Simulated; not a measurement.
Level of theory: DFT PBE, scalar-relativistic, plane waves, PAW. All cells share a 420 eV cutoff and Γ-centred k meshes spaced at most about 0.3 Å⁻¹ (about 0.25 or finer for metals, 2π included). No spin polarisation.

Each guess is relaxed in cell and atoms at zero pressure, on a coarse mesh first where it starts far from rest and then on a converged one. The steps can't lower the symmetry of the start, but it can rise. Energies are static (0 K, no zero-point motion).

Two unrelaxed guesses for Al3B2As:

Guess 1.

```
Al B As
1.0
     4.85845    0.00000    0.00000
    -2.42923    4.20754    0.00000
     0.00000    0.00000    4.41484
Al B As
3 2 1
Direct
  0.76962 0.00000 0.50000
  0.00000 0.76962 0.50000
  0.23038 0.23038 0.50000
  0.33333 0.66667 0.50000
  0.66667 0.33333 0.50000
  0.00000 0.00000 0.00000
```

Guess 2.

```
Al B As
1.0
     2.63502   -4.29059    0.00000
     2.63502    4.29059    0.00000
     0.00000    0.00000    3.95543
Al B As
3 2 1
Direct
  0.15586 0.84414 0.00000
  0.84414 0.15586 0.00000
  0.00000 0.00000 0.50000
  0.00000 0.50000 0.50000
  0.50000 0.00000 0.50000
  0.50000 0.50000 0.00000
```

Task: Which guess leads to the lower structure, and by how much?

Result: Guess 2 ends lower, by 250 meV/atom. Guess 1: P-62m at 15.0 Å³/atom → P-62m at 17.2 Å³/atom; Guess 2: Cmmm at 14.9 Å³/atom → Cmmm at 14.6 Å³/atom. Counting Al or B atoms around As (for each partner element, those within 1.25 times its shortest distance or 1.15 times the sum of covalent radii, where it is the nearest in units of that sum or under 1.3), the end of guess 1 has As 6 and the end of guess 2 has As 8. The end of guess 2 holds B–B chains (shortest 1.68 Å); in the end of guess 1 the shortest B–B distance is 2.82 Å. End of guess 1. Conventional cell: a = 6.507 Å, c = 2.817 Å. Around Al lie 2 B at 2.10 Å and 2 As at 2.71 Å; B has 3 Al at 2.10 Å; As is surrounded by 6 Al at 2.71 Å and 2 As at 2.82 Å. End of guess 2. Conventional cell: a = 3.361 Å, b = 13.607 Å, c = 3.819 Å. Al on a site of symmetry m2m is surrounded by 4 B at 2.41 Å, 2 As at 2.77 Å and 4 Al at 2.91–2.93 Å; B is surrounded by 2 B at 1.68 Å and 4 Al at 2.41 Å; around As lie 4 Al at 2.54 Å and 4 Al at 2.77 Å; 1 more site not described.

Ends held by symmetry can be saddle points. Neither end is the lowest form computed: that has space group C2 (No. 5) and lies 251 meV/atom below the better end. Even the lowest of the cells shown lies +0.34 eV/atom against the elements. Some types were kept out of the candidates beforehand, so the set may lack a known form.
